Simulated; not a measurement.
PaO in the rocksalt structure

The computed numbers are results of PBE+U (U_eff = 3 eV on Pa 5f), scalar-relativistic (collinear spin) in a plane-wave PAW code at 420 eV, 10×10×10 k-mesh, Gaussian smearing of 0.05 eV; PAW files: the program's generated set soft_2.

```
CELL_PARAMETERS angstrom
0.00000 2.51802 2.51802
2.51802 0.00000 2.51802
2.51802 2.51802 0.00000
ATOMIC_POSITIONS crystal
Pa 0.50000 0.50000 0.50000
O 0.00000 0.00000 0.00000
```

The start was a prototype's sites filled with these elements; the Crystallography Open Database holds the compound in this structure.

The electronic state has lower symmetry than the lattice and leaves a non-hydrostatic stress of up to 5.7 GPa in this cell.

| Property | Result |
| --- | --- |
| Space group | Fm-3m (No. 225) |
| Volume | 15.97 Å³/atom |
| Magnetic state | ferromagnetic |
| Site spin moments | Pa 0.87 μB |
| Spin moment of the cell | 1.15 μB |
| f electrons (orthogonalised atomic orbitals) | Pa 1.71 |
| Bulk modulus (Birch–Murnaghan) | 156 GPa |

Problem. Estimate the band gap at this level of theory (PBE+U).

Solution. zero (metallic).

Problem. Fill in the Bader charges (PBE+U).

Solution. Pa 1.44; O -1.44 e.

**The experiment.** The Crystallography Open Database holds a cell as deposited of cubic PaO (space group Fm-3m), temperature not stated (1975): a = 4.923 Å, 14.91 Å³/atom.

**Against experiment.** PBE+U gives 5.036 Å and 15.97 Å³/atom, +7.1 % in volume (+2.3 % in length) from the database's cell. A miss this large is the U's doing: it overlocalises f electrons that bond in the real crystal. Spin–orbit coupling, left out, also moves the volume of such heavy elements' compounds.

Open d and f shells can converge to several self-consistent states; this is the one that the run reached. For elements this heavy, spin–orbit coupling would shift levels and gaps; it isn't included here. The order of the orbitals lowers the symmetry, along an axis that is one of several equivalent ones. Site moments are of spin, integrated over atomic spheres. Outside insulating oxides and halides a U of this size tends to overlocalise the f electrons and swell the cell by several per cent or more; the magnetism that it makes in a metal isn't a prediction either.

Timing: 8 of the runs behind this (inputs of 2 atoms) took 8.8 to 25 s of wall time each (median 12 s), on 2 threads (processor not recorded). The program was a development build.
